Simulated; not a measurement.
The guess for CaSn₂O₅ was proposed by analogy with related compounds (Cmcm, No. 63). Its size is a guess.

```xyz
16
Lattice="1.9750 -5.4500 0.0000 1.9750 5.4500 0.0000 0.0000 0.0000 11.1000" Properties=species:S:1:pos:R:3 pbc="T T T"
Ca    1.9750   -4.2510    8.3250
Ca    1.9750    4.2510    2.7750
Sn    1.9750    3.2482   10.0122
Sn    1.9750    3.2482    6.6378
Sn    1.9750   -3.2482    4.4622
Sn    1.9750   -3.2482    1.0878
O     1.9750    4.9922    9.7458
O     1.9750    4.9922    6.9042
O     1.9750    2.5724    8.3250
O     1.9750    2.7250    0.7770
O     1.9750    2.7250    4.7730
O     1.9750   -4.9922    4.1958
O     1.9750   -4.9922    1.3542
O     1.9750   -2.5724    2.7750
O     1.9750   -2.7250   10.3230
O     1.9750   -2.7250    6.3270
```

All numbers below come from an electronic-structure code, DFT PBE, scalar-relativistic, plane waves, PAW. Cutoff 420 eV, Gaussian smearing, Γ-centred meshes. Cell and atoms relax first on a coarse mesh, the cell is then made exact in the group found at 0.06 to 0.08 Å, and last on a converged mesh; the steps can't lower the symmetry of their start. No spin polarisation.

A guess keeps its type if space group and coordination stay and the shape of the cell changes little (axis ratios within about 15 %, angles within 6°); the volume may change.

Problem. Does this structure survive the relaxation?

Solution. It doesn't keep its type. The symmetry stays Cmcm (No. 63). The volume per atom shrinks by 1.0 %, from 14.9 to 14.8 Å³. The shortest distance goes from 1.76 Å (Sn–O) to 2.02 Å (Sn–O). Counting neighbours within 15 % of an atom's shortest distance, the start has Ca 4, O 1/2/3, Sn 3 and the end Ca 6, O 3/4, Sn 6. In detail, at the end Ca is surrounded by 4 O at 2.20–2.32 Å, 2 O at 2.47 Å and 6 Sn at 3.43–3.46 Å; Sn has 6 O at 2.02–2.28 Å, 1 Sn at 3.18 Å and 3 Ca at 3.43–3.46 Å; O on a site of symmetry m has 2 Sn at 2.02–2.08 Å and 1 Ca at 2.20 Å; 2 more sites not described.

```
Ca Sn O
1.0
     2.00006   -5.45083    0.00000
     2.00006    5.45083    0.00000
     0.00000    0.00000   10.85294
Ca Sn O
2 4 10
Direct
  0.80722 0.19278 0.75000
  0.19278 0.80722 0.25000
  0.13177 0.86823 0.93717
  0.13177 0.86823 0.56283
  0.86823 0.13177 0.43717
  0.86823 0.13177 0.06283
  0.95250 0.04750 0.89080
  0.95250 0.04750 0.60920
  0.19878 0.80122 0.75000
  0.30580 0.69420 0.05326
  0.30580 0.69420 0.44674
  0.04750 0.95250 0.39080
  0.04750 0.95250 0.10920
  0.80122 0.19878 0.25000
  0.69420 0.30580 0.94674
  0.69420 0.30580 0.55326
```

Formation energies are uncorrected and refer to the elements' standard structures at the same level (O₂ as a molecule). The references include grey tin.

Problem. At what energy does it end?

Solution. −1.943 eV/atom. Whether it is stable depends on the other phases of the system, which aren't compared here.

The last run used an 8×8×4 mesh (in the run's order of axes) for its 16-atom cell and Gaussian smearing of 0.02 eV. A later test with randomly moved atoms came back to the same energy, though modes that don't fit the test's cell weren't probed.

In counts of neighbours, a slash parts the counts of unlike sites.

Of two of the runs behind this (PBE cell relaxation; inputs of 16 atoms), the shorter took 1.9 min of wall time and the longer 5.7 min, on one thread of Intel Xeon at 2.7 GHz. Launch command: `dft run input.yaml --threads 1 --pin off --max-ram 2560MiB --backend cpu --events-out ev --progress --plain --runs-dir out`. The hosts were shared, and the program was a development build.
